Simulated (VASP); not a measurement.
# Cs2SnBr6 (Fm-3m) in VASP: a series of runs

Runs on Cs2SnBr6. Level: PBE. Tasks: single point.

Program: VASP 6.6.1. These are calculated values, not measurements. Logs are shortened: lines on timing, memory, paths and dates and some standing lists are left out, and cuts for length are marked.

## (1) The structure

The structure is cubic, space group Fm-3m (No. 225). Conventional cell: a = 10.596 Å, b = 10.596 Å, c = 10.596 Å, α = 90.00°, β = 90.00°, γ = 90.00°. Sn (site symmetry m-3m) is surrounded by 6 Br at 2.54 Å. Cs (site symmetry -43m) has 12 Br at 3.75 Å as nearest neighbours. Around Br (site symmetry 4mm) lie 1 Sn at 2.54 Å.

The cell was built by a generator and needn't be a form met in nature.

## (2) Single point, PBE

Contents of INCAR:

```
SYSTEM = Cs2SnBr6
PREC     = Accurate       ! precision mode
ENCUT    = 520            ! plane-wave cutoff, eV
EDIFF    = 1E-7           ! SCF threshold, eV
ISMEAR   = -1             ! smearing method
SIGMA    = 0.1            ! smearing width, eV
LREAL    = .False.        ! projectors in reciprocal space
LASPH    = .True.         ! aspherical terms in the spheres
NELM     = 60             ! most SCF steps
ALGO     = Normal         ! electronic algorithm
ISIF     = 2              ! what is computed and relaxed
LWAVE    = .False.        ! write WAVECAR
LCHARG   = .False.        ! write CHGCAR
GGA      = PE             ! functional
NBANDS   = 47             ! bands
```

Contents of KPOINTS:

```
Automatic mesh
0
Gamma
  3 3 3
  0 0 0
```

Contents of POSCAR:

```
Cs2SnBr6
1.0
    0.0000000000      5.2979010000      5.2979010000
    5.2979010000      0.0000000000      5.2979010000
    5.2979010000      5.2979010000      0.0000000000
Sn Cs Br
1 2 6
Direct
    0.0000000000      0.0000000000      0.0000000000
    0.2500000000      0.2500000000      0.2500000000
    0.7500000000      0.7500000000      0.7500000000
    0.7600000000      0.2400000000      0.2400000000
    0.2400000000      0.7600000000      0.2400000000
    0.2400000000      0.7600000000      0.7600000000
    0.7600000000      0.2400000000      0.7600000000
    0.2400000000      0.2400000000      0.7600000000
    0.7600000000      0.7600000000      0.2400000000
```

Potentials or basis: VASP PAW PBE potentials, release 64 (Sn_d, Cs_sv, Br).

The run is started by

```sh
cat potpaw_PBE.64/Sn_d/POTCAR potpaw_PBE.64/Cs_sv/POTCAR potpaw_PBE.64/Br/POTCAR > POTCAR
mpirun -np 1 vasp_std > vasp.out
```

OUTCAR:

```text
SYSTEM = Cs2SnBr6
   PREC = Accurate
   ENCUT = 520
   EDIFF = 1E-7
   ISMEAR = -1
   LREAL = .False.
   LASPH = .True.
   NELM = 60
   ISIF = 2
   GGA = PE

 ion  position               nearest neighbor table
   1  0.000  0.000  0.000-   4 2.54   5 2.54   6 2.54   7 2.54   8 2.54   9 2.54
   2  0.250  0.250  0.250-
   3  0.750  0.750  0.750-
   4  0.760  0.240  0.240-   1 2.54
   5  0.240  0.760  0.240-   1 2.54
   6  0.240  0.760  0.760-   1 2.54
   7  0.760  0.240  0.760-   1 2.54
   8  0.240  0.240  0.760-   1 2.54
   9  0.760  0.760  0.240-   1 2.54

  LATTYP: Found a face centered cubic cell.
 ALAT       =    10.5958020000

  Lattice vectors:

 A1 = (   0.0000000000,   5.2979010000,   5.2979010000)
 A2 = (   5.2979010000,   0.0000000000,   5.2979010000)
 A3 = (   5.2979010000,   5.2979010000,   0.0000000000)

Analysis of symmetry for initial positions (statically):
=====================================================================
 Subroutine PRICEL returns:
 Original cell was already a primitive cell.

 Routine SETGRP: Setting up the symmetry group for a
 face centered cubic supercell.

 Subroutine GETGRP returns: Found 48 space group operations
 (whereof 48 operations were pure point group operations)
 out of a pool of 48 trial point group operations.

The static configuration has the point symmetry O_h .

Analysis of symmetry for dynamics (positions and initial velocities):
=====================================================================
 Subroutine PRICEL returns:
 Original cell was already a primitive cell.

 Routine SETGRP: Setting up the symmetry group for a
 face centered cubic supercell.

 Subroutine GETGRP returns: Found 48 space group operations
 (whereof 48 operations were pure point group operations)
 out of a pool of 48 trial point group operations.

The dynamic configuration has the point symmetry O_h .

 Subroutine INISYM returns: Found 48 space group operations
 (whereof 48 operations are pure point group operations),
 and found     1 'primitive' translations

----------------------------------------------------------------------------------------

                                     Primitive cell

  volume of cell :     297.4004

  direct lattice vectors                    reciprocal lattice vectors
     0.000000000  5.297901000  5.297901000    -0.094376999  0.094376999  0.094376999
     5.297901000  0.000000000  5.297901000     0.094376999 -0.094376999  0.094376999
     5.297901000  5.297901000  0.000000000     0.094376999  0.094376999 -0.094376999

  length of vectors
     7.492363446  7.492363446  7.492363446     0.163465758  0.163465758  0.163465758

  position of ions in fractional coordinates (direct lattice)
     0.000000000  0.000000000  0.000000000
     0.250000000  0.250000000  0.250000000
     0.750000000  0.750000000  0.750000000
     0.760000000  0.240000000  0.240000000
     0.240000000  0.760000000  0.240000000
     0.240000000  0.760000000  0.760000000
     0.760000000  0.240000000  0.760000000
     0.240000000  0.240000000  0.760000000
     0.760000000  0.760000000  0.240000000

  ion indices of the primitive-cell ions
   primitive index   ion index
                 1           1
                 2           2
                 3           3
                 4           4
                 5           5
                 6           6
                 7           7
                 8           8
                 9           9

----------------------------------------------------------------------------------------

 KPOINTS: Automatic mesh

Automatic generation of k-mesh.
 Grid dimensions read from file:
 generate k-points for:    3    3    3

 Generating k-lattice:

  Cartesian coordinates                     Fractional coordinates (reciprocal lattice)
    -0.031459000  0.031459000  0.031459000     0.333333333  0.000000000  0.000000000
     0.031459000 -0.031459000  0.031459000     0.000000000  0.333333333  0.000000000
     0.031459000  0.031459000 -0.031459000     0.000000000  0.000000000  0.333333333

  Length of vectors
     0.054488586  0.054488586  0.054488586

  Shift w.r.t. Gamma in fractional coordinates (k-lattice)
     0.000000000  0.000000000  0.000000000

 Subroutine IBZKPT returns following result:
 ===========================================

 Found      4 irreducible k-points:

 Following reciprocal coordinates:
            Coordinates               Weight
  0.000000  0.000000  0.000000      1.000000
  0.333333  0.000000  0.000000      8.000000
  0.333333  0.333333  0.000000      6.000000
 -0.333333  0.333333  0.000000     12.000000
   k-points           NKPTS =      4   k-points in BZ     NKDIM =      4   number of bands    NBANDS=     47
   number of dos      NEDOS =    301   number of ions     NIONS =      9
   total plane-waves  NPLWV = 175616
   dimension x,y,z NGX =    56 NGY =   56 NGZ =   56
   dimension x,y,z NGXF=   112 NGYF=  112 NGZF=  112
   ions per type =               1   2   6
   NGX,Y,Z   is equivalent  to a cutoff of  12.43, 12.43, 12.43 a.u.
   NGXF,Y,Z  is equivalent  to a cutoff of  24.85, 24.85, 24.85 a.u.
 SYSTEM =  Cs2SnBr6
   PREC   = accura    normal or accurate (medium, high low for compatibility)
   ISTART =      0    job   : 0-new  1-cont  2-samecut
   ICHARG =      2    charge: 1-file 2-atom 10-const
   ISPIN  =      1    spin polarized calculation?
   LNONCOLLINEAR =      F non collinear calculations
   LSORBIT =      F    spin-orbit coupling
   LASPH  =      T    aspherical Exc in radial PAW
   ENCUT  =  520.0 eV  38.22 Ry    6.18 a.u.  13.93 13.93 13.93*2*pi/ulx,y,z
   NELM   =     60;   NELMIN=  2; NELMDL= -5     # of ELM steps
   EDIFF  = 0.1E-06   stopping-criterion for ELM
   LREAL  =      F    real-space projection
   EDIFFG = 0.1E-05   stopping-criterion for IOM
   NSW    =      0    number of steps for IOM
   IBRION =     -1    ionic relax: 0-MD 1-quasi-New 2-CG
   NFREE  =      0    steps in history (QN), initial steepest desc. (CG)
   ISIF   =      2    stress and relaxation
   ISYM   =      2    0-nonsym 1-usesym 2-fastsym
   POTIM  = 0.5000    time-step for ionic-motion
   TEBEG  =    0.0;   TEEND  =   0.0 temperature during run
   PSTRESS=    0.0 pullay stress
   NELECT =      74.0000    total number of electrons
   NUPDOWN=      -1.0000    fix difference up-down
   EMIN   =  10.00;   EMAX   =-10.00  energy-range for DOS
   EFERMI =   0.00;   METHOD = LEGACY
   ISMEAR =    -1;   SIGMA  =   0.10  broadening in eV -4-tet -1-fermi 0-gaus
   EFERMI_NEDOS =   21; number of points for ismear=-14 and -15
   IALGO  =     38    algorithm
   IMIX   =      4    mixing-type and parameters
     AMIX     =   0.40;   BMIX     =  1.00
     AMIX_MAG =   1.60;   BMIX_MAG =  1.00
  volume/ion in A,a.u.               =      33.04       223.00
  Fermi-wavevector in a.u.,A,eV,Ry     =   1.029686  1.945825 14.425627  1.060254
  Thomas-Fermi vector in A             =   2.163746
   LORBIT       =      0    0 simple, 1 ext, 2 COOP (PROOUT), +10 PAW based schemes
   GGA     = PE    functional components
   LHFCALC =     F    Hartree Fock is set to
   AEXX    =    0.0000 exact exchange contribution
   IVDW    =     0    specifies the selected vdW correction
   LEPSILON=     F    determine dielectric tensor
   LRPA    =     F    only Hartree local field effects (RPA)
 non-spin polarized calculation
  energy-cutoff  :      520.00
  volume of cell :      297.40
 maximum number of plane-waves:      8030
   NGX = 27   NGY = 27   NGZ = 27

 number of electron      74.0000010 magnetization

 Free energy of the ion-electron system (eV)
  ---------------------------------------------------
  ext. energy  EPLUGINS =         0.00000000
  ---------------------------------------------------
  free energy    TOTEN  =       -26.13511628 eV

  energy without entropy =      -26.13503280  energy(sigma->0) =      -26.13507454

 E-fermi :   1.6559     XC(G=0):  -8.4212

 val. band max:        0.6515356165   @ k =   0.0000   0.0000   0.0000
 cond. band min:       2.4073471874   @ k =   0.0000   0.0000   0.0000
 fundamental gap:      1.7558115709
 Fermi energy:         1.6559185640

 k-point     1 :       0.0000    0.0000    0.0000
  band No.  band energies     occupation
      1     -20.2845      2.00000
      2     -20.2845      2.00000
      3     -20.1360      2.00000
      4     -20.1360      2.00000
      5     -20.1360      2.00000
      6     -18.7654      2.00000
[... 39 lines left out ...]
     46       7.1190      0.00000
     47       7.1211      0.00000

 k-point     2 :       0.3333    0.0000    0.0000
  band No.  band energies     occupation
      1     -20.2845      2.00000
      2     -20.2845      2.00000
      3     -20.1360      2.00000
      4     -20.1360      2.00000
      5     -20.1360      2.00000
      6     -18.7595      2.00000
[... 39 lines left out ...]
     46       7.9289      0.00000
     47       7.9292      0.00000

 k-point     3 :       0.3333    0.3333    0.0000
  band No.  band energies     occupation
      1     -20.2846      2.00000
      2     -20.2844      2.00000
      3     -20.1360      2.00000
      4     -20.1360      2.00000
      5     -20.1360      2.00000
      6     -18.7591      2.00000
[... 39 lines left out ...]
     46       7.9841      0.00000
     47       8.2220      0.00000

 k-point     4 :      -0.3333    0.3333    0.0000
  band No.  band energies     occupation
      1     -20.2846      2.00000
      2     -20.2845      2.00000
      3     -20.1360      2.00000
      4     -20.1360      2.00000
      5     -20.1360      2.00000
      6     -18.7540      2.00000
[... 39 lines left out ...]
     46       8.2074      0.00000
     47       8.3207      0.00000

------------------------ aborting loop because EDIFF is reached ----------------------------------------

  FORCE on cell =-STRESS in cart. coord.  units (eV):
  Direction    XX          YY          ZZ          XY          YZ          ZX
  --------------------------------------------------------------------------------------
  -------------------------------------------------------------------------------------
  Total        8.9049231      8.9049231      8.9049231      0.0000000     -0.0000000      0.0000000
  in kB       47.9732616     47.9732616     47.9732616      0.0000000     -0.0000000      0.0000000
  external PRESSURE =      47.9732616 kB  Pullay stress =       0.0000000 kB

 VOLUME and BASIS-vectors are now :
 -----------------------------------------------------------------------------
  energy-cutoff  :      520.00
  volume of cell :      297.40
      direct lattice vectors                 reciprocal lattice vectors
     0.000000000  5.297901000  5.297901000    -0.094376999  0.094376999  0.094376999
     5.297901000  0.000000000  5.297901000     0.094376999 -0.094376999  0.094376999
     5.297901000  5.297901000  0.000000000     0.094376999  0.094376999 -0.094376999

 POSITION                                       TOTAL-FORCE (eV/Angst)
 -----------------------------------------------------------------------------------
      0.00000      0.00000      0.00000         0.000000     -0.000000      0.000000
      2.64895      2.64895      2.64895         0.000000      0.000000      0.000000
      7.94685      7.94685      7.94685         0.000000      0.000000      0.000000
      2.54299      5.29790      5.29790         1.004317     -0.000000      0.000000
      5.29790      2.54299      5.29790         0.000000      1.004317      0.000000
      8.05281      5.29790      5.29790        -1.004317     -0.000000      0.000000
      5.29790      8.05281      5.29790         0.000000     -1.004317      0.000000
      5.29790      5.29790      2.54299         0.000000     -0.000000      1.004317
      5.29790      5.29790      8.05281         0.000000     -0.000000     -1.004317
 -----------------------------------------------------------------------------------
    total drift:                                0.000000      0.000000     -0.000000

  FREE ENERGIE OF THE ION-ELECTRON SYSTEM (eV)
  ---------------------------------------------------
  free  energy   TOTEN  =       -26.1351162817 eV

  energy  without entropy=      -26.1350328021  energy(sigma->0) =      -26.13507454
```

Run time: 75 s. Hardware: 1 thread of Intel Xeon 6975P-C (Granite Rapids), shared host; peak memory 0.45 GiB.

Results:

| Quantity | Value |
| --- | --- |
| Free energy | -26.1351 eV |
| Pressure | 4.8 GPa |
| Largest force | 1.004 eV/Å |
| Band gap on the k mesh | 1.76 eV, direct |

Forces in eV/Å, atoms in the order of the input:
```
Sn   0.000  0.000  0.000
Cs   0.000  0.000  0.000
Cs   0.000  0.000  0.000
Br   1.004  0.000  0.000
Br   0.000  1.004  0.000
Br  -1.004  0.000  0.000
Br   0.000 -1.004  0.000
Br   0.000  0.000  1.004
Br   0.000  0.000 -1.004
```

Caveat: spin-orbit coupling is left out, which moves the levels of the heavy elements; forces of over 1 eV/Å show positions far from the minimum, so gaps and moduli don't describe the material at rest. PBE gaps usually lie below the measured ones, often by a third to a half.

## (3) Single point, PBE

Contents of INCAR:

```
SYSTEM = Cs2SnBr6
ALGO = Normal
EDIFF = 1E-7
ENCUT = 520
GGA = PE
ISIF = 2
ISMEAR = -1
LASPH = .TRUE.
LCHARG = .FALSE.
LREAL = .FALSE.
LWAVE = .FALSE.
NBANDS = 47
NELECT = 75.0
NELM = 60
PREC = Accurate
SIGMA = 0.1
```

Contents of KPOINTS:

```
k-points
0
G
  3 3 3
  0 0 0
```

POSCAR is that of step 2.

Potentials or basis: VASP PAW PBE potentials, release 64 (Sn_d, Cs_sv, Br).

The run is started by

```sh
cat potpaw_PBE.64/Sn_d/POTCAR potpaw_PBE.64/Cs_sv/POTCAR potpaw_PBE.64/Br/POTCAR > POTCAR
mpirun -np 1 vasp_std > vasp.out
```

Wall time 80 s (1 thread of Intel Xeon 6975P-C (Granite Rapids), shared host); peak memory 0.45 GiB.

The run converged. Its results:

| Quantity | Value |
| --- | --- |
| Free energy | -22.8135 eV |
| Largest force | 2.204 eV/Å |
| Band gap on the k mesh | none (metal or under the smearing width) |

Forces on the atoms (eV/Å):
```
Sn   0.000  0.000  0.000
Cs   0.000  0.000  0.000
Cs   0.000  0.000  0.000
Br   2.204  0.000  0.000
Br   0.000  2.204  0.000
Br  -2.204  0.000  0.000
Br   0.000 -2.204  0.000
Br   0.000  0.000  2.204
Br   0.000  0.000 -2.204
```

Levels at points of the mesh, in eV from the Fermi level:
| k point | band 35 | band 36 | band 37 | band 38 | band 39 | band 40 | band 41 | band 42 |
| --- | --- | --- | --- | --- | --- | --- | --- | --- |
| (0.00, 0.00, 0.00) | -3.07 | -3.07 | -3.07 | -1.07 | 1.93 | 2.09 | 2.09 | 2.41 |

Caveat: the cell carries a net charge on a neutralising background, which shifts energy and pressure; the cell is charged against a uniform background, so pressure and absolute levels hang on convention; an odd number of electrons without spin polarisation forces a metal; a magnetic or distorted state may lie lower.

## (4) Single point, PBE

Contents of INCAR:

```
ALGO     = Fast           # electronic algorithm
EDIFF    = 1E-6           # SCF threshold, eV
ENCUT    = 520            # plane-wave cutoff, eV
GGA      = PE             # functional
ISIF     = 2              # what is computed and relaxed
ISMEAR   = -1             # smearing method
LASPH    = T              # aspherical terms in the spheres
LCHARG   = F              # write CHGCAR
LREAL    = F              # projectors in reciprocal space
LWAVE    = F              # write WAVECAR
NBANDS   = 47             # bands
NELECT   = 73.0         
NELM     = 100            # most SCF steps
PREC     = Accurate       # precision mode
SIGMA    = 0.1            # smearing width, eV
```

Contents of KPOINTS:

```
k-points
0
Gamma
  3 3 3
```

POSCAR is that of step 3.

The run is started by

```sh
cat potpaw_PBE.64/Sn_d/POTCAR potpaw_PBE.64/Cs_sv/POTCAR potpaw_PBE.64/Br/POTCAR > POTCAR
mpirun -np 1 vasp_std > vasp.out
```

Wall time 91 s (1 thread of Intel Xeon 6975P-C (Granite Rapids), shared host); peak memory 0.43 GiB.

The run converged. Its results:

```
Free energy            : -26.7508 eV
Largest force          : 0.963 eV/Å
Band gap on the k mesh : none (metal or under the smearing width)
```

Forces in eV/Å, atoms in the order of the input:
```
Sn   0.000  0.000  0.000
Cs   0.000  0.000  0.000
Cs   0.000  0.000  0.000
Br   0.963  0.000  0.000
Br   0.000  0.963  0.000
Br  -0.963  0.000  0.000
Br   0.000 -0.963  0.000
Br   0.000  0.000  0.963
Br   0.000  0.000 -0.963
```

Levels at points of the mesh, in eV from the Fermi level:
| k point | band 32 | band 33 | band 34 | band 35 | band 36 | band 37 | band 38 | band 39 | band 40 | band 41 |
| --- | --- | --- | --- | --- | --- | --- | --- | --- | --- | --- |
| (0.00, 0.00, 0.00) | -0.34 | -0.34 | -0.34 | 0.06 | 0.06 | 0.06 | 1.95 | 5.69 | 5.71 | 5.71 |

Caveat: the cell carries a net charge on a neutralising background, which shifts energy and pressure; the cell is charged against a uniform background, so pressure and absolute levels hang on convention; an odd number of electrons without spin polarisation forces a metal; a magnetic or distorted state may lie lower. Spin-orbit coupling is left out, which matters for the levels of Cs.
